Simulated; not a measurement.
An added C started as a split pair with a Si atom in diamond Si, 65 atoms, charge +2

All numbers come from an electronic-structure code (PAW, plane waves, no spin–orbit coupling) at the single k point (¼, ¼, ¼) without its symmetry partners. The atoms were relaxed with PBEsol in a fixed cell; other functionals are single points on those atoms unless said otherwise. The valence top and gap of the host come from its small cell on a dense mesh, with the band extrema sought between the mesh points, lined up by the mean potential, PBEsol gap 0.46 eV, r²SCAN gap 0.76 eV. The charge correction uses an assumed dielectric constant of 11.7.

Cell: a = 10.866 Å, b = 10.866 Å, c = 10.866 Å, α = 90.00°, β = 90.00°, γ = 90.00°.

Nearest atoms after relaxation, from the placed atom (for vacancies from the middle of the vacant sites): Si at 1.87 Å, Si at 1.94 Å, Si at 1.96 Å, Si at 1.96 Å, Si at 3.34 Å, Si at 3.47 Å, Si at 3.49 Å, Si at 3.49 Å.

Chemical potentials μ are those of reference phases of the elements at zero temperature by the same functional (the usual solids, diamond for C, grey Sn, and the molecules H2, N2, O2, F2, Cl2, Br2 and S8).

```csv
functional,E(defect) − E(host) − Σ nμ + q·E_VBM (eV),monopole (eV),alignment (eV),formation energy at E_F = VBM (eV),moment (μB),"wall time, shared host"
PBEsol,3.64,0.64,0.07,4.35,0.0,7.3 s on NVIDIA GB200 (relaxation)
```

Problem. Estimate the formation energy and moment that r²SCAN gives on these atoms.

Solution. 4.83 eV at E_F = VBM (4.11 eV before the monopole term 0.64 eV and the alignment 0.08 eV), moment 0.0 μB.

Problem. How does the monopole term follow by hand for this cubic cell?

Solution. q²·α·e²/(4πε₀)/(2εL) with the Madelung constant α = 2.837 and e²/4πε₀ = 14.40 eV·Å: 4 × 2.837 × 14.40 / (2 × 11.7 × 10.866) = 0.64 eV.

r²SCAN one-electron levels near the gap (the ten most localised at most), from the host's valence top, not corrected for the charge's images:

```tsv
level (eV)	spin	filling	atoms sharing it	element of the atom with most weight
-0.01	down	0.00	32.7	spread
-0.01	up	0.00	32.8	spread
0.71	up	0.00	17.9	Si
0.71	down	0.00	17.9	Si
```

The charge may sit partly in a band of the host, at the cell's one k point and not at the band edge; then the formation energy is too high and the charge correction doesn't apply as it stands.

One k point and a cell of this size can leave errors of several tenths of an eV in such numbers.
